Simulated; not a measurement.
**Relaxing CsCl-type YbPd**

**The experiment.** The Crystallography Open Database holds a cell as deposited of cubic YbPd (space group Pm-3m), temperature not stated (1987): a = 3.440 Å, 20.35 Å³/atom.

The computed numbers are results of r²SCAN, scalar-relativistic (no spin polarisation) in a plane-wave PAW code at 500 eV, Γ-centred 10×10×10 mesh, 0.05 eV Gaussian smearing. The datasets are the program's generated set soft_2.

The start was a prototype's sites filled with these elements; the Crystallography Open Database holds the compound in this structure.

The start, 2 % over the database's volume:

```
Yb Pd
1.0
     3.45845    0.00000    0.00000
     0.00000    3.45845    0.00000
     0.00000    0.00000    3.45845
Yb Pd
1 1
Direct
  0.00000 0.00000 0.00000
  0.50000 0.50000 0.50000
```

The first steps of the search for zero pressure:

| run | level | k-mesh | kind | V (Å³/atom) | P (GPa) | gap on the mesh (eV) |
| --- | --- | --- | --- | --- | --- | --- |
| 1 | PBE, 420 eV | 6×6×6 | fixed cell | 20.68 | 3.2 | metal |
| 2 | PBE, 420 eV | 6×6×6 | fixed cell | 21.12 | 1.5 | metal |

(1) At which volume does r²SCAN reach zero pressure?

Answer:

(1) 20.78 Å³/atom, about 0.4 % over the start.

The steps that followed:

| run | level | k-mesh | kind | V (Å³/atom) | P (GPa) | E − E(final) (meV/atom) | gap on the mesh (eV) |
| --- | --- | --- | --- | --- | --- | --- | --- |
| 3 | PBE, 420 eV | 6×6×6 | fixed cell | 21.58 | 0.0 | – | metal |
| 4 | r²SCAN | 10×10×10 | fixed cell | 21.58 | -2.7 | 7.1 | metal |
| 5 | r²SCAN | 10×10×10 | fixed cell | 21.19 | -1.5 | 2.0 | metal |
| 6 | r²SCAN | 10×10×10 | fixed cell | 20.78 | 0.0 | 0.0 | metal |

Cell and atoms are those of this level's equilibrium.

The final structure (symmetry read at 0.01 Å). It takes space group Pm-3m (No. 221, cubic). The conventional cell has a = 3.464 Å, b = 3.464 Å, c = 3.464 Å, α = 90.00°, β = 90.00°, γ = 90.00°. Yb (site symmetry m-3m) has 8 Pd at 3.00 Å as nearest neighbours. Pd (site symmetry m-3m) is surrounded by 8 Yb at 3.00 Å. (Neighbours are counted to 15 % beyond the shortest distance.)

- At the final geometry the gap, band path included, is zero (metallic).
- The equation of state gives B0 = 77 GPa and B0′ = 4.7.
- Against the elements' standard states, run alike and uncorrected, the formation energy is -0.82 eV/atom.
- The runs in the table took roughly 1.4 core-minutes.

**Against experiment.** r²SCAN gives 3.464 Å and 20.78 Å³/atom, +2.1 % in volume (+0.7 % in length) from the database's cell. The static lattice lacks zero-point motion and thermal expansion, roughly 0.8 to 1.9 % in volume at 300 K (room temperature assumed) by Grüneisen's rule, γ·3k_BT/(B0·V0) with γ of 1 to 2.5, so this level's own overestimate is larger than the figure, nearer 2.8 to 4.0 %.

Without a U the 4f levels of Yb lie too near the Fermi level, so their share of the states there, and what hangs on it, is overstated. No spin–orbit coupling, a notable omission for heavy elements. Spin polarisation wasn't allowed in this run, so with an open shell this may not be the ground state.
